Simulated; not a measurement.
A crystal relaxed with r2SCAN in a PAW code has space group P6_3/mmc (No. 194) and a = 5.339 Å, c = 6.352 Å.

```
atom  site       x       y       z
  Xx    2d  0.3333  0.6667  0.7500
   H    2c  0.3333  0.6667  0.2500
```

r2SCAN gives an indirect gap of 3.20 eV, from H to k = (0, 1/3, 1/4); the least direct gap is 3.35 eV at L–M (0.10 of the way from L). PBE gives an indirect gap of 2.96 eV, from H to k = (0, 1/3, 1/4); the least direct gap is 3.07 eV at L–M (0.10 of the way from L). The LDA gap is indirect, 2.65 eV (H to k = (0, 1/3, 1/4)), below the direct gap of 2.75 eV at L–M (0.10 of the way from L). Meshes: r2SCAN 6×6×4, PBE 6×6×4, LDA 6×6×4. r2SCAN's ε∞ is 2.4 along x and y, 2.5 along z.

Problem. Which element is Xx?
A. Li
B. Na
C. K
D. Cs

Solution. D. Xx is Cs: wurtzite CsH (no longer in that coordination). Cs has 5 H at 3.08–3.18 Å; H has 5 Cs at 3.08–3.18 Å.

The cell comes from a prototype generator: it can be a known phase or a hypothetical one. Spin polarisation is off.

Spin-orbit coupling is left out.

Where an edge lies off the special points, it is a point of the mesh or the k point where a search put PBE's edge or least direct gap, reused for the other functionals, whose own edges may lie a little apart.

Coordinates of k points refer to the reciprocal vectors of the primitive cell of the runs.

Run times: 6 timed runs behind this (inputs of 4 atoms) took 2.3 s to 1.9 min of wall time each (median 11 s), on 2 threads (processor not recorded). Among them: LDA single point, 2.3 s; PBE band structure, 4.8 s; r2SCAN single point, 5.6 s; r2SCAN relaxation, 17 s; PBE relaxation, 29 s. Each time covers all that its run computed. The program was a development build.
